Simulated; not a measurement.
**Energy, volume and coordination in Li₃ZrN₂**

Level of theory: DFT PBE, scalar-relativistic, plane waves, PAW. Settings: cutoff 420 eV, Γ-centred meshes spaced at most about 0.3 Å⁻¹, and about 0.25 Å⁻¹ or finer for metals (2π included), Gaussian smearing. No spin polarisation.

These are static total energies at zero pressure. Rows are sorted by volume; energies count from the lowest form computed. Coordination counts N atoms around Li and Zr (those within 1.25 times the shortest such distance or 1.15 times the sum of covalent radii, 1.27 where that leaves under three; a plus sign parts nearer from farther groups; the shortest distance is added where it exceeds 1.18 times the sum of covalent radii; a slash parts the counts of unlike sites). The table shows 5 of 12 forms computed.

```tsv
row	form	source	atoms	coordination	V (Å³/atom)	gap on mesh (eV)	ΔE (meV/atom)
1	P-3m1	invented	6	Li 3+1/6 from 2.4 Å, Zr 6	9.1	0	37
2	Imm2	invented	6	Li 2/3, Zr 4	13.3	0	?
3	P-6m2	invented	6	Li 3/6 from 2.9 Å, Zr 2	14.4	0	763
4	P-6m2	invented	6	Li 3/6 from 4.1 Å, Zr 6	14.6	0	17
5	P4mm	invented	6	Li 1/5, Zr 1+4	14.6	0	0
```

The cell of row 2:

```cif
data_structure
_symmetry_space_group_name_H-M 'P 1'
_symmetry_Int_Tables_number 1
_cell_length_a 5.8543
_cell_length_b 5.8543
_cell_length_c 5.8543
_cell_angle_alpha 148.928
_cell_angle_beta 60.908
_cell_angle_gamma 129.027
_cell_volume 79.73
loop_
_atom_site_label
_atom_site_type_symbol
_atom_site_fract_x
_atom_site_fract_y
_atom_site_fract_z
_atom_site_occupancy
Li1 Li 0.55330 0.78877 0.76453 1
Li2 Li 0.02424 0.78877 0.23547 1
Li3 Li 0.65522 0.15522 0.50000 1
Zr1 Zr 0.08546 0.08546 0.00000 1
N1 N 0.10603 0.47038 0.63564 1
N2 N 0.83474 0.47038 0.36436 1
```

Problem. Estimate the missing energy, and say where the row ranks.

Solution. 74 meV/atom, which puts it above row 1 and below row 3. Counting N atoms around Li and Zr, row 2 has Li 2/3, Zr 4 and the lowest form (row 5) has Li 1/5, Zr 1+4.

An observed structure of this formula, if there is one, may be missing.

Cells relaxed within their symmetry can be saddle points. Some types were kept out of the candidates beforehand, so the set may lack a known form.
